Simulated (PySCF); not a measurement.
The system is BH3, in a box.

```
B H
1.0
    11.00000    0.00000    0.00000
     0.00000   11.00000    0.00000
     0.00000    0.00000   11.00000
B H
1 3
Direct
  0.48800 0.51994 0.50527
  0.57603 0.55601 0.55744
  0.46163 0.41479 0.50964
  0.42634 0.58903 0.44874
```

Base run:

```yaml
Program: PySCF 2.14.0
Functional: PBE
Potentials_or_basis: 6-31g* (all-electron)
k_mesh: 1 × 1 × 1
Occupations: fixed
Spin: no spin polarisation
```

Its results: gap between the frontier levels 5.61 eV.

Problem. The run is repeated on the same cell with these changes: functional from PBE to B3PW91; dispersion from none to D3. What comes out?

Solution. Gap between the frontier levels 7.83 eV.

Several settings changed at once, so the effect can't be laid on one alone.

Caveats: this is a molecule in a periodic box at the Γ point, so its band gap is the HOMO-LUMO gap; the basis of atomic orbitals isn't converged, which shifts pressures, moduli and gaps.

Time and hardware: of two timed runs behind this (inputs of 4 atoms), the shorter took 2.3 s of wall time and the longer 3.8 s, on 2 threads of Intel Xeon at 2.7 GHz. The hosts were shared, so the times are rough.
